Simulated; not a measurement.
**What a trial cell of Ta3Si relaxes into**

All numbers below come from DFT PBE, scalar-relativistic, plane waves, PAW. Cutoff 420 eV, Γ-centred k mesh, Gaussian smearing, no spin polarisation in the final step.

The start puts Ta3Si on the sites of a reported ScCl3 cell (R-3, No. 148), with Si in place of Sc, Ta in place of Cl, at a guessed volume.

```xyz
8
Lattice="2.7875 1.6093 5.1756 -2.7875 1.6093 5.1756 0.0000 -3.2187 5.1756" Properties=species:S:1:pos:R:3 pbc="T T T"
Ta   -0.9291   -1.6095    6.4487
Ta    1.8584    0.0002    6.4487
Ta   -0.9293    1.6093    6.4487
Ta    0.9291    1.6095    9.0779
Ta   -1.8584   -0.0002    9.0779
Ta    0.9293   -1.6093    9.0779
Si    0.0000    0.0000    5.1750
Si    0.0000    0.0000   10.3516
```

Cell and atoms relax at zero pressure; the relaxation can't lower the symmetry of the start. After a coarse first stage the cell is made exact in the group found at 0.06 Å.

Formation energies are uncorrected and refer to the elements' standard structures at the same level.

Question: Describe the relaxed structure.

Answer: It keeps R-3 (No. 148). Conventional cell: a = 5.546 Å, c = 16.801 Å. Ta is coordinated by 2 Si at 2.56 Å, 3 Ta at 2.80–2.84 Å and 6 Ta at 3.07–3.30 Å; Si is coordinated by 6 Ta at 2.56 Å and 3 Si at 3.20 Å.

```
Ta Si
1.0
     2.77298    1.60098    5.60037
    -2.77298    1.60098    5.60037
     0.00000   -3.20196    5.60037
Ta Si
6 2
Direct
  0.10789 0.42043 0.78129
  0.78129 0.10789 0.42043
  0.42043 0.78129 0.10789
  0.89211 0.57957 0.21871
  0.21871 0.89211 0.57957
  0.57957 0.21871 0.89211
  0.33210 0.33210 0.33210
  0.66790 0.66790 0.66790
```

Question: What are its volume, energy, density and gap?

Answer: The volume per atom is 18.65 Å³, the density is 12.71 g/cm³ and the energy over the elements is 0.20 eV/atom. The gap on the 9×9×9 mesh is 0 eV (a metal).

The final run used a 9×9×9 mesh on its 8-atom cell and 0.10 eV smearing. The k mesh leaves about 4 meV/atom of noise in metals. Spin–orbit coupling is left out. A structure relaxed within its symmetry needn't be a true minimum. The steps took of the order of 5 core-minutes in all.